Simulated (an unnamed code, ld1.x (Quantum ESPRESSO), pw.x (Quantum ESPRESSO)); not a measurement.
What a changed setting does to a pw.x run (fcc Rb)

Potential: PAW, ld1.x (Quantum ESPRESSO) 7.5, PBE; core [Ar] 3d10, reference 4s2 4p6 5s1 5p0; waves: 4s (bound): rcut 2.80, rcutus 3.05 bohr; 5s (bound): rcut 2.80, rcutus 3.05 bohr; 4p (bound): rcut 2.95, rcutus 3.54 bohr; 5p (bound, empty): rcut 2.95, rcutus 3.54 bohr; 4d channel at -0.05 Ry: rcut 2.05, rcutus 2.85 bohr; 4d channel at 2 Ry: rcut 2.05, rcutus 2.85 bohr; local part: all-electron potential smoothed inside 3.15 bohr (lloc = -1); core correction: Bessel-smoothed model core inside 1.50 bohr; augmentation: PSQ, inside the norm-conserving radii.

The reference run (k-mesh 8³, cutoffs 40/320 Ry, Fermi–Dirac 0.01 Ry, mixing_beta 0.4, conv_thr 1e-9, no spin) gives 0.01 GPa at 92.108 Å³/atom, where all-electron LAPW gives -0.00 GPa. This run, with its own iteration cap, changes degauss to 0, a wrong or extreme entry chosen on purpose.

```
&control
  calculation='scf', prefix='x', pseudo_dir='./', outdir='./tmp', tstress=.true., disk_io='none'
/
&system
  ibrav=0, nat=1, ntyp=1, ecutwfc=40, ecutrho=320, nbnd=12,
  occupations='smearing', smearing='fd', degauss=0
/
&electrons
  conv_thr=1e-09, mixing_beta=0.4, electron_maxstep=70
/
ATOMIC_SPECIES
Rb 1.0 Rb.UPF
CELL_PARAMETERS angstrom
  0.00000000 3.58444938 3.58444938
  3.58444938 0.00000000 3.58444938
  3.58444938 3.58444938 0.00000000
ATOMIC_POSITIONS crystal
Rb 0.0000 0.0000 0.0000
K_POINTS automatic
8 8 8 0 0 0
```

```bash
pw.x < Rb.scf.in > Rb.scf.out
```

How does the run end?

It stops with "set_occupations: smearing requires a value for gaussian broadening (degauss)".

```
Error in routine  set_occupations (1):
      smearing requires a value for gaussian broadening (degauss)
```

One of the runs behind this needed 1.4 s of wall time on one thread of Arm Neoverse V2. The host was shared, so the time is rough.
